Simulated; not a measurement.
Level of theory: DFT PBE+D3(BJ), scalar-relativistic, plane waves, PAW. All cells share a 420 eV cutoff and Γ-centred k meshes spaced at most about 0.3 Å⁻¹ (about 0.25 or finer for metals, 2π included). No spin polarisation in the final relaxations.

Temperature and zero-point effects are left out. All come from trial cells, and lower structures may exist.

**Question.** Order these relaxed structures of WCF by energy, lowest first, with the energy over the lowest of them.
1.

```
W C F
1.0
     3.20763    0.00000    0.00000
    -1.60381    2.77789    0.00000
     0.00000    0.00000    5.16618
W C F
1 1 1
Direct
  0.00000 0.00000 0.61925
  0.33333 0.66667 0.48070
  0.00000 0.00000 0.98242
```

2.

```
W C F
1.0
     3.05110    0.00000    0.00000
    -1.52555    2.64233    0.00000
     0.00000    0.00000    5.02184
W C F
1 1 1
Direct
  0.66667 0.33333 0.73769
  0.33333 0.66667 0.55626
  0.00000 0.00000 0.03440
```

**Answer.** 1 (0 meV/atom), 2 (94 meV/atom). Forms: 1 P3m1; 2 P3m1. Counting C or F atoms around W (for each partner element, those within 1.25 times its shortest distance or 1.15 times the sum of covalent radii, where it is the nearest in units of that sum or under 1.3; a plus sign parts groups by distance over the sum of covalent radii): cell 1 has W 4; cell 2 has W 3+3.

These runs have no spin–orbit coupling, which can matter for W. In P3m1 at 15.3 Å³/atom, P3m1 at 13.5 Å³/atom an odd number of electrons in the primitive cell allows no gap without spin; a larger cell or a magnetic state could open one. A magnetic state wasn't ruled out in cells without spin, among them P3m1 at 15.3 Å³/atom, P3m1 at 13.5 Å³/atom. Cells relaxed within their symmetry can be saddle points. Some structure types and database cells were kept out of the candidates from the start, so a known form may be missing.

Run times: of two of the runs behind this (PBE+D3(BJ) cell relaxation; inputs of 3 atoms), the shorter needed 3.7 min of wall time and the longer 7 min, on one thread of Intel Xeon at 2.5 GHz (Skylake/Cascade Lake). Launch command: `dft run input.yaml --threads 1 --pin off --max-ram 2560MiB --backend cpu --events-out ev --progress --plain --runs-dir out`. The hosts were shared, and the program was a development build.
